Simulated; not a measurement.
Input and output of a single-point calculation on a 12-atom cell of ZrTi3O8 built on tetragonal HfO2 (relaxed group Pmm2) (it has left that coordination) (a PAW code, PBE0). The cell was relaxed beforehand with r2SCAN.

Input (YAML):
```yaml
crystal:
  lattice:
    - [3.7033150661, 0.0, 0.0]
    - [0.0, 6.3358515535, 0.0]
    - [0.0, 0.0, 5.5815963284]
  atoms:
    - { symbol: Zr, position: [0.5, 0.0, 0.521071482] }
    - { symbol: Ti, position: [0.0, 0.7492129133, -0.0419115828] }
    - { symbol: O, position: [0.5, 0.722369017, 0.3588741942] }
    - { symbol: O, position: [0.0, 0.0, 0.1440934243] }
    - { symbol: O, position: [0.0, 0.0, 0.6775464059] }
    - { symbol: O, position: [0.5, 0.7513259417, 0.8398640699] }
    - { symbol: Ti, position: [0.5, 0.5, 0.5583314626] }
    - { symbol: Ti, position: [0.0, 0.2507870867, -0.0419115828] }
    - { symbol: O, position: [0.5, 0.277630983, 0.3588741942] }
    - { symbol: O, position: [0.0, 0.5, 0.1158644007] }
    - { symbol: O, position: [0.0, 0.5, 0.669439462] }
    - { symbol: O, position: [0.5, 0.2486740583, 0.8398640699] }
kpoints:
  mp_grid: { grid: [4, 2, 4] }
  band_path:
    path:
      - [0.0, 0.0, 0.0]
      - [0.5, 0.0, 0.0]
      - [0.5, 0.5, 0.0]
      - [0.0, 0.5, 0.0]
      - [0.0, 0.0, 0.5]
      - [0.5, 0.0, 0.5]
      - [0.5, 0.5, 0.5]
      - [0.0, 0.5, 0.5]
      - [0.364583, 0.0, -0.5]
    npoints: 1
hamiltonian:
  xc: pbe0
scf:
  occupations: { method: fixed }
  n_extra_bands: 7
output:
  forces: true
  stress: true
  eigenvalues: true
```

Q: It ran on 1 × NVIDIA H100 80GB HBM3 with 2 threads of AMD EPYC 7R13 Processor (Zen 3), on a shared host, load about 1.6 per core. About how long did it take, and how much host memory at the peak?

A: About 48 s, with a peak of 2.6 GiB.

The log, with set-up remarks and timings taken out:
```
Pseudopotential: Zr, paw, valence charge 12, recommended cutoff 420 eV (normal)
Pseudopotential: Ti, paw, valence charge 12, recommended cutoff 420 eV (normal)
Pseudopotential: O, paw, valence charge 6, recommended cutoff 420 eV (normal)
Functional definition: PBE0
Crystal: 12 atoms, lattice volume = 130.965 Å³
Basis set: ecut = 420 eV, 2571 PW (Γ)
Bands: 55, of which v1, the nominal top of the filled ones, is band 48 counted from 1 (47 counted from 0)
Symmetry: 4 space group operations
Space group: Pmm2 (ITA 25)
k-points: 18 of 32 (time reversal used)
[warm-up without exact exchange]
SCF iter   1: HF=-16239.004492 eV  Δρ=4.62e-3  dr2=2.11e-2
SCF iter   2: HF=-16239.018189 eV  Δρ=5.28e-3  dr2=4.15e-2
SCF iter   3: HF=-16239.012472 eV  Δρ=2.16e-3  dr2=5.68e-3
SCF iter   4: HF=-16239.012523 eV  Δρ=1.09e-3  dr2=1.27e-3
SCF iter   5: HF=-16239.012417 eV  Δρ=2.70e-4  dr2=5.03e-5
SCF 1 stopped early in 5 iterations: F = -16239.012426 eV  dr2 = 5.03e-5
[exact exchange on]
Exchange kernel: α = 0.2500, full range, Wigner–Seitz truncation, v(0) = 8663.3136 eV·Å³, q-mesh 4×2×4
SCF iter   1: HF=-16240.206147 eV  Δρ=2.86e-2  dr2=1.58e0
preconditioner: auto → none  [insulator: Δε(μ)=6.081 eV  ℏωp=27.1 eV]
SCF iter   2: HF=-16240.011404 eV  Δρ=2.81e-2  dr2=1.16e0
SCF iter   3: HF=-16239.775433 eV  Δρ=4.64e-3  dr2=3.90e-2
SCF iter   4: HF=-16239.895881 eV  Δρ=5.32e-3  dr2=5.01e-2
SCF iter   5: HF=-16239.881622 eV  Δρ=9.46e-4  dr2=7.25e-4
SCF iter   6: HF=-16239.885459 eV  Δρ=9.27e-4  dr2=1.21e-3
SCF iter   7: HF=-16239.885106 eV  Δρ=1.81e-4  dr2=4.92e-5
SCF 2 stopped early in 7 iterations: F = -16239.885068 eV  dr2 = 4.92e-5
hybrid outer 1: dexx = +1.447e-1 eV, tail = 4.32e-4 eV
SCF iter   1: HF=-16239.884505 eV  Δρ=3.09e-4  dr2=1.29e-4
SCF iter   2: HF=-16239.884473 eV  Δρ=6.55e-5  dr2=6.11e-6
SCF iter   3: HF=-16239.884501 eV  Δρ=7.64e-5  dr2=6.75e-6
SCF iter   4: HF=-16239.884499 eV  Δρ=1.25e-5  dr2=4.36e-7
SCF iter   5: HF=-16239.884501 eV  Δρ=1.58e-5  dr2=2.87e-7
SCF iter   6: HF=-16239.884501 eV  Δρ=4.33e-6  dr2=7.51e-8
SCF iter   7: HF=-16239.884501 eV  Δρ=5.94e-6  dr2=3.74e-8
SCF iter   8: HF=-16239.884501 eV  Δρ=1.63e-6  dr2=9.19e-9
SCF iter   9: HF=-16239.884501 eV  Δρ=2.01e-6  dr2=4.75e-9
SCF iter  10: HF=-16239.884501 eV  Δρ=2.91e-7  dr2=1.07e-9
SCF 3 converged in 10 iterations: F = -16239.884501 eV  dr2 = 1.07e-9
hybrid outer 2: dexx = +4.292e-5 eV, tail = 2.27e-7 eV, Δε = 7.87e-3 eV, ΔF = 2.51e-2 eV/Å
SCF iter   1: HF=-16239.884504 eV  Δρ=5.21e-6  dr2=5.31e-8
SCF iter   2: HF=-16239.884504 eV  Δρ=1.28e-6  dr2=6.31e-9
SCF iter   3: HF=-16239.884504 eV  Δρ=1.51e-6  dr2=2.77e-9
SCF 4 converged in 3 iterations: F = -16239.884504 eV  dr2 = 2.77e-9
hybrid outer 3: dexx = +3.240e-8 eV, tail = 6.29e-9 eV, Δε = 1.85e-4 eV, ΔF = 5.11e-4 eV/Å
hybrid SCF converged: 3 outer / 20 inner (+5 warm-up)
Free energy (F): -16239.884504 eV
Fermi energy:    7.391899 eV
--- Forces (eV/Å), atoms counted from 1 ---
  atom   1  Zr      0.00000      0.00000      0.05418
  atom   2  Ti      0.00000    -0.12068      0.05311
  atom   3  O       0.00000    -0.03129      0.34935
  atom   4  O       0.00000      0.00000    -0.27709
  atom   5  O       0.00000      0.00000      0.00949
  atom   6  O       0.00000    -0.01282    -0.01681
  atom   7  Ti      0.00000      0.00000    -0.24396
  atom   8  Ti      0.00000      0.12068      0.05311
  atom   9  O       0.00000      0.03129      0.34935
  atom  10  O       0.00000      0.00000    -0.37396
  atom  11  O       0.00000      0.00000      0.06001
  atom  12  O       0.00000      0.01282    -0.01681
--- Stress (GPa, compression-positive) ---
       -1.774165       0.000000       0.000000
        0.000000      -4.050694       0.000000
        0.000000       0.000000      -1.986600
  P = ⅓ Tr σ = -2.6038 GPa (-26.038 kbar)
```

The file bands.tsv (bands near the Fermi energy, numbered from 0, rounded):
```tsv
# k_distance	band_43	band_44	band_45	band_46	band_47	band_48	band_49	band_50	band_51
# fermi_ev = 7.391899
# [0, 0, 0] at k_distance = 0.000000
# [0.5, 0, 0] at k_distance = 0.848319
# [0.5, 0.5, 0] at k_distance = 1.344163
# [0, 0.5, 0] at k_distance = 2.192482
# [0, 0, 0.5] at k_distance = 2.942588
# [0.5, 0, 0.5] at k_distance = 3.790907
# [0.5, 0.5, 0.5] at k_distance = 4.286751
# [0, 0.5, 0.5] at k_distance = 5.135070
# [0.364583, 0, -0.5] at k_distance = 6.511906
# levels_relative_to = fermi_ev
0.000	-0.592	-0.400	-0.334	-0.135	-0.089	5.224	5.648	6.301	6.313
0.848	-0.906	-0.832	-0.552	-0.521	-0.475	5.416	5.570	5.700	5.938
1.344	-0.483	-0.448	-0.423	-0.364	-0.290	5.481	5.586	5.602	5.980
2.192	-0.764	-0.759	-0.742	-0.559	-0.274	5.665	5.881	5.949	6.415
2.943	-1.011	-0.921	-0.423	-0.224	-0.098	5.245	5.611	6.179	6.347
3.791	-0.661	-0.345	-0.280	-0.134	-0.044	5.438	5.690	5.725	6.144
4.287	-1.239	-0.851	-0.665	-0.374	-0.328	5.623	5.659	5.728	5.994
5.135	-1.159	-0.912	-0.830	-0.826	-0.595	5.347	5.782	5.973	6.281
6.512	-0.622	-0.567	-0.355	-0.293	0.117	5.488	5.677	5.737	6.117
```
In order the rows are Γ, X, S, Y, Z, U, R, T, Z–U (0.73).

The PBE0 gap is indirect, 5.11 eV (Z–U (0.73 of the way from Z) to Γ), below the direct gap of 5.31 eV at Γ. The lowest empty level at Z lies only 21 meV higher, so the place of the conduction bottom isn't settled. The mean pressure at these positions is -2.6 GPa, compression counted positive. The stress of a hybrid is loosely converged here. The largest force is 0.37 eV/Å.

Spin-unpolarised throughout. Whether this structure exists isn't addressed.

The runs are scalar-relativistic, without spin-orbit coupling.

The meshes of the hybrids are coarse, so their gaps aren't converged to the digits shown.
